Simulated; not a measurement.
# Relaxing MnAl6

Theory: DFT PBE, scalar-relativistic, plane waves, PAW. Cutoff 420 eV, Γ-centred k mesh, Gaussian smearing, collinear spin, first started from parallel moments.

The start puts MnAl6 on the sites of a reported CaB6 cell (Pm-3m, No. 221), with Mn in place of Ca, Al in place of B, at a guessed volume.

```
CELL_PARAMETERS angstrom
4.73195 0.00000 0.00000
0.00000 4.73195 0.00000
0.00000 0.00000 4.73195
ATOMIC_POSITIONS crystal
Mn 0.00000 0.00000 0.00000
Al 0.50000 0.50000 0.20000
Al 0.50000 0.50000 0.80000
Al 0.20000 0.50000 0.50000
Al 0.80000 0.50000 0.50000
Al 0.50000 0.20000 0.50000
Al 0.50000 0.80000 0.50000
```

Cell and atoms relax at zero pressure; the relaxation can't lower the symmetry of the start. After a coarse first stage the cell is made exact in the group found at 0.06 Å.

Energies over the elements count from the elements' standard structures at the same level, with no empirical corrections.

(1) What does it relax into?

(2) What are its volume, energy, gap and moment?

Results:

(1) It keeps Pm-3m (No. 221). Conventional cell: a = 6.226 Å. Around Mn lie 24 Al at 4.57 Å; around Al lie 1 Al at 2.47 Å and 4 Al at 2.66 Å.

Space group Pm-3m (No. 221). a = 6.226 Å, b = 6.226 Å, c = 6.226 Å, α = 90.00°, β = 90.00°, γ = 90.00°
```tsv
atom	site	symmetry	x	y	z
Mn	1a	m-3m	0.0000	0.0000	0.0000
Al	6f	4m.m	0.5000	0.5000	0.1984
```

(2) The volume per atom is 34.48 Å³. The density is 1.49 g/cm³ and the energy over the elements is 1.00 eV/atom. The gap on the 6×6×6 mesh is 0 eV (a metal). The net moment per atom is 0.82 μB and the largest site moment is 5.42 μB.

The final run used a 6×6×6 mesh on its 7-atom cell and 0.10 eV smearing. For metals, differences of a few meV/atom aren't resolved. Symmetry constrained the relaxation, so the result can be a saddle point.

Cost: 3 runs of about 1.3 core-minutes in all, on Intel Xeon 6975P-C (Granite Rapids) (shared hosts).